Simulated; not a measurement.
## CdI2-type FeP2

Level of theory: DFT, PBE, scalar-relativistic, collinear spin; plane waves to 420 eV with PAW datasets, 12×12×8 k-mesh, Gaussian smearing of 0.05 eV; PAW files: the program's generated set soft_2.

```cif
data_structure
_symmetry_space_group_name_H-M 'P 1'
_symmetry_Int_Tables_number 1
_cell_length_a 3.0083
_cell_length_b 3.0083
_cell_length_c 4.7905
_cell_angle_alpha 90.000
_cell_angle_beta 90.000
_cell_angle_gamma 120.000
_cell_volume 37.54
loop_
_atom_site_label
_atom_site_type_symbol
_atom_site_fract_x
_atom_site_fract_y
_atom_site_fract_z
_atom_site_occupancy
Fe1 Fe 0.00000 0.00000 0.00000 1
P1 P 0.33333 0.66667 0.31767 1
P2 P 0.66667 0.33333 0.68233 1
```

The start was a prototype's sites filled with these elements, not a measured cell.

Magnetic state: ferromagnetic, site spin moments Fe 1.26 μB.

The cell above was scaled in volume, and shape and atoms were relaxed at each volume within its symmetry. Energies are counted from the cell above.

| V (Å³/atom) | ΔE (meV/atom) | P (GPa) | largest moment (μB) |
| --- | --- | --- | --- |
| 11.83 | 18.2 | 9.0 | 1.18 |
| 12.01 | 9.3 | 6.2 | 1.20 |
| 12.26 | 2.2 | 2.9 | 1.23 |
| 12.51 | 0.0 | 0.0 | 1.26 |
| 12.77 | 2.0 | -2.5 | 1.30 |
| 13.02 | 7.8 | -4.7 | 1.34 |
| 13.39 | ? | ? | ? |
| 13.77 | 41.4 | -9.3 | 1.49 |

Fill in the withheld row.

ΔE (meV/atom): 22.1, P (GPa): -7.3, largest moment (μB): 1.43.

What do the points give for the equilibrium volume, the bulk modulus and its pressure derivative (third-order Birch–Murnaghan)?

V0 = 12.51 Å³/atom, B0 = 135 GPa, B0′ isn't fixed: the energies give 6.9, and a fit of the pressures differs by over 0.35.

B0·V0 = 135.4 GPa × 12.51 Å³ = 10.58 eV/atom sets the scale: near the minimum ΔE ≈ ½ B0 V0 x², with x = V/V0 − 1, and a pressure of 1.4 GPa squeezes the volume by about 1 %. At the ends of the curve: x = −5.5 % predicts 15.7 meV/atom and the run gives 18.2; x = +10.0 % predicts 53.4 meV/atom and the run gives 41.4. The lopsidedness is anharmonic: atoms resist being pushed together more than being pulled apart.

The moment grows with the volume: wider spacing narrows the bands, and exchange then polarises them more fully.

The moments change along the equation of state, so B0 holds a magnetic softening and is less sure. The run wasn't fully tested for a lower electronic state. Site moments are of spin, integrated over atomic spheres. The moments were started parallel, and the real magnetic order may be another. The run is a metal.

Cost: 8 of the runs behind this (inputs of 3 atoms) needed 26 to 31 s of wall time each (median 28 s), on 2 threads of Arm Neoverse V2. Launch command: `dft run input.yaml --threads 2 --pin off --max-ram 2662MiB --backend cpu --events-out ev --progress --plain --runs-dir out`. The hosts were shared, so the times are rough. The program was a development build.
